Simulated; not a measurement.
The cell is Ga2AsP as one 8-atom ordering (P3m1) on the wurtzite lattice; cell and atoms were relaxed with r2SCAN. It is trigonal, P3m1 (No. 156); conventional cell a = 3.919 Å, c = 12.919 Å, 21.48 Å³ an atom. P has 4 Ga at 2.38–2.39 Å; As has 4 Ga at 2.42–2.45 Å; P has 4 Ga at 2.37–2.39 Å; As has 4 Ga at 2.42–2.46 Å; Ga has 4 P at 2.38–2.39 Å; Ga has 4 As at 2.42–2.45 Å; Ga has 1 P at 2.37 Å and 3 As at 2.42 Å; Ga has 3 P at 2.39 Å and 1 As at 2.46 Å.

```
P As Ga
1.0
     3.91857    0.00000    0.00000
    -1.95928    3.39358    0.00000
     0.00000    0.00000   12.91931
P As Ga
2 2 4
Direct
  0.66667 0.33333 0.99670
  0.33333 0.66667 0.75302
  0.66667 0.33333 0.50264
  0.33333 0.66667 0.24631
  0.66667 0.33333 0.81279
  0.66667 0.33333 0.31289
  0.33333 0.66667 0.56964
  0.33333 0.66667 0.05601
```

4 runs of the program on this cell differ in the functional (and in the settings that go with it). Levels are in eV from each run's valence top; v1 is the last filled band, c1 the first empty one.

Run A, mean stress +2.6 GPa (compression positive):

| point | v2 | v1 | c1 | c2 |
| --- | --- | --- | --- | --- |
| Γ | 0.00 | 0.00 | 0.83 | 1.01 |
| M | -2.14 | -1.28 | 1.20 | 1.36 |
| K | -1.86 | -1.86 | 2.10 | 2.14 |
| A | -0.10 | -0.10 | 0.90 | 1.28 |

Run B, mean stress +0.4 GPa (compression positive):

| point | v2 | v1 | c1 | c2 |
| --- | --- | --- | --- | --- |
| Γ | 0.00 | 0.00 | 2.22 | 2.53 |
| M | -2.37 | -1.42 | 2.51 | 2.69 |
| K | -2.05 | -2.05 | 3.35 | 3.56 |
| A | -0.11 | -0.11 | 2.30 | 2.70 |

Run C, mean stress +0.6 GPa (compression positive):

| point | v2 | v1 | c1 | c2 |
| --- | --- | --- | --- | --- |
| Γ | 0.00 | 0.00 | 1.58 | 1.91 |
| M | -2.33 | -1.40 | 1.85 | 2.05 |
| K | -2.02 | -2.02 | 2.70 | 2.90 |
| A | -0.10 | -0.10 | 1.66 | 2.06 |

Run D, mean stress 0.0 GPa (compression positive):

| point | v2 | v1 | c1 | c2 |
| --- | --- | --- | --- | --- |
| Γ | 0.00 | 0.00 | 1.19 | 1.52 |
| M | -2.22 | -1.33 | 1.46 | 1.66 |
| K | -1.94 | -1.94 | 2.33 | 2.49 |
| A | -0.10 | -0.10 | 1.26 | 1.67 |

Q: Match the runs to PBE, r2SCAN, HSE06, PBE0.

A: A is PBE, B is PBE0, C is HSE06, D is r2SCAN. In order of the gap: PBE 0.83, r2SCAN 1.19, HSE06 1.58, PBE0 2.22 eV. The stress vanishes for r2SCAN, which relaxed the cell.

No spin polarisation. The prototype was imposed, so other structures may be more stable.

The runs are scalar-relativistic, without spin-orbit coupling.

The program warns that its thresholds are loose for a hybrid's stress.

The meshes of the hybrids are coarse, so their gaps aren't converged to the digits shown.

Wall times with 8 atoms in the input: r2SCAN single point, 31 s on 2 threads; PBE band structure, 32 s on 2 threads; r2SCAN relaxation, 42 s on 2 threads; PBE relaxation, 93 s on 2 threads; PBE0 single point, 98 s on one NVIDIA H100 GPU, with 2 threads; HSE06 single point, 2 min on one NVIDIA H100 GPU, with 2 threads. They ran on 2 threads of AMD EPYC 7R13 (Zen 3), plus one NVIDIA H100 GPU for 2 of the runs. This isn't a like-for-like benchmark. The hosts were shared with other jobs. The program was a development build.
